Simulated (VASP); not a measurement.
Ir: single point with PBE

Ir:

```
Ir
1.0
     2.57016    0.00000    0.00000
     0.00000    2.57016    0.00000
     0.00000    0.00000    2.57016
Ir
1
Direct
  0.00000 0.00000 0.00000
```

This isn't the form of Ir at room conditions, which is fcc.

| Quantity | Value |
| --- | --- |
| Program | VASP 6.6.1 |
| Task | single point |
| Functional | PBE |
| Potentials or basis | VASP PAW PBE potentials, release 64 (Ir) |
| Cutoff | 520 eV |
| k mesh | 14 × 14 × 14 |
| Occupations | fermi-dirac, width 0.15 eV |
| Spin | no spin polarisation |
| Dipole correction | no |
| Further INCAR settings | ALGO = Fast; EDIFF = 1e-06; NBANDS = 10 |

The pressure is 0.7 GPa and the band gap on the k mesh is none (metal or under the smearing width).

Levels at points of the mesh, in eV from the Fermi level:
```tsv
k point	band 1	band 2	band 3	band 4	band 5	band 6	band 7	band 8	band 9
(0.00, 0.00, 0.00)	-9.11	-5.95	-5.95	1.26	1.26	1.26	15.57	15.57	15.57
(0.50, 0.00, 0.00)	-6.16	-5.24	-1.47	-1.47	-0.90	1.53	5.84	16.33	20.10
(0.50, 0.50, 0.00)	-6.37	-4.70	-0.95	-0.95	3.30	4.50	4.50	11.26	14.10
(0.50, 0.50, 0.50)	-5.14	-5.14	-5.14	3.49	3.49	9.30	10.72	10.72	10.72
```

Wall time 9.8 s on 1 thread of AMD EPYC 9R45 (Zen 5), with other jobs on the host, peak memory 0.1 GiB.

The run has no spin-orbit coupling, so splittings on Ir are missing.
